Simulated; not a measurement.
# CdTe: phonon entropy and phonon heat capacity against temperature

Plane-wave density functional theory, PAW datasets, Gaussian smearing 0.05 eV: harmonic lattice thermodynamics at fixed volume from displacements in the supercell given; kB is Boltzmann's constant. The results are calculated, by an electronic-structure code.

Structure of every row (space group F-43m, No. 216):
```
CdTe
1.0
      0.0000     3.2446     3.2446
      3.2446     0.0000     3.2446
      3.2446     3.2446     0.0000
Cd Te
1 1
Direct
  0.00000 0.00000 0.00000
  0.25000 0.25000 0.25000
```

Settings of every row: paw set soft_2; functional PBEsol; spin treatment none; moment partition spheres; spin axis none; wave cutoff 420 eV; SCF start atoms; lower state search light; symmetry use detected; k mesh of unit cell 6x6x6; supercell 2x2x2.

Atom first moment, atom hubbard u: 0 on all atoms.

Limits: no spin-orbit coupling, which can matter with elements this heavy.

```csv
row,temperature (K),phonon entropy (kB per atom),phonon heat capacity (kB per atom),phonon free energy (meV per atom)
1,200,4.605,2.846,-24.92
2,300,?,?,?
3,400,6.625,2.96,-123.58
4,500,7.287,2.974,-183.62
5,600,7.83,2.982,-248.83
6,700,8.29,2.987,-318.34
7,800,8.689,2.99,-391.53
8,900,9.042,2.992,-467.96
9,1000,9.357,2.993,-547.26
```

Question: what phonon entropy and phonon heat capacity should row 2 give?

Worked fit of phonon entropy. Entropy rises as the heat capacity times the change of ln T, so take t = ln(T / 300 K). The shown rows have t = -0.4055, 0.2877, 0.5108, 0.6931, 0.8473, 0.9808, 1.0986, 1.204. Least squares give phonon entropy = 5.7836 + 2.92388 × t + 0.03803 × t² kB per atom; a straight line predicts inner rows, each left out in turn, worse (root mean square 0.01 against 0.0023 kB per atom). The rows lie off it by 0.001, -0.003, 0.000, 0.002, 0.002, 0.001, 0.000, -0.002. The slope at t = 0, 2.92 kB per atom, estimates the heat capacity at 300 K. The withheld row has t = 0, so the fit gives 5.7836 + 2.92388 × (0) + 0.03803 × (0)² = 5.784 kB per atom.

The calculation gave 5.778 kB per atom. The fit lies 0.006 kB per atom (0.13 % of the column's range) above it; its largest miss of a shown row is 0.003 kB per atom.

Worked fit of phonon heat capacity. At high temperature a harmonic heat capacity falls short of its limit by a term in 1/T², so take t = (100 K / T)². The shown rows have t = 0.25, 0.0625, 0.04, 0.02778, 0.02041, 0.01562, 0.01235, 0.01. Least squares give phonon heat capacity = 2.9999 − 0.6459 × t + 0.122 × t² kB per atom; a straight line predicts inner rows, each left out in turn, worse (root mean square 0.00059 against 0.00022 kB per atom). All shown rows lie on it to the printed digit. The constant, 2.9999 kB per atom, is to be held against the harmonic limit of 3 k_B an atom. The withheld row has t = 0.11111, so the fit gives 2.9999 − 0.6459 × (0.11111) + 0.122 × (0.11111)² = 2.930 kB per atom.

The calculation gave 2.929 kB per atom. The fit lies 0.001 kB per atom (0.68 % of the column's range) above it, one unit of the last digit.

The other values of row 2: phonon free energy -69.97 meV per atom.

Time and hardware: the PBEsol phonon run behind this took 37 s (wall time) on 4 threads of Intel Xeon Platinum 8488C (Sapphire Rapids), with a peak memory of 2.3 GiB. The command was `dft run input.yaml --threads 4 --pin off --max-ram 8192MiB --backend cpu --events-out ev --progress --plain --runs-dir out`. The host was shared, and the program was a development build.
